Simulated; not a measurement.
Input and command of a plane-wave DFT calculation:

```yaml
crystal:
  lattice:
    - [0.0, 2.2492450381, 2.2492450381]
    - [2.2492450381, 0.0, 2.2492450381]
    - [2.2492450381, 2.2492450381, 0.0]
  atoms:
    - { symbol: Na, position: [0.0, 0.0, 0.0] }
    - { symbol: F, position: [0.5, 0.5, 0.5] }
basis:
  ecutwfc: 420
kpoints:
  mp_grid: { grid: [6, 6, 6] }
hamiltonian:
  xc: lda
scf:
  occupations: { method: gaussian, width: 0.05 }
output:
  forces: true
  stress: true
  eigenvalues: true
```

```bash
dft run input.yaml --threads 1 --pin off --max-ram 1228MiB --backend cpu --events-out ev --progress --plain --runs-dir out
```

Processor: Arm Neoverse N1, 1 thread, on a host shared with other jobs.

Question: Estimate time, memory and problem size.

Answer: About 0.99 s on 1 thread of Arm Neoverse N1, on a shared host, peak memory 0.24 GiB. It solves 12 bands at 16 k points (the mesh reduced by the symmetry that the task leaves, which can be less than the crystal's) with about 459 plane waves, in 6 SCF iterations.
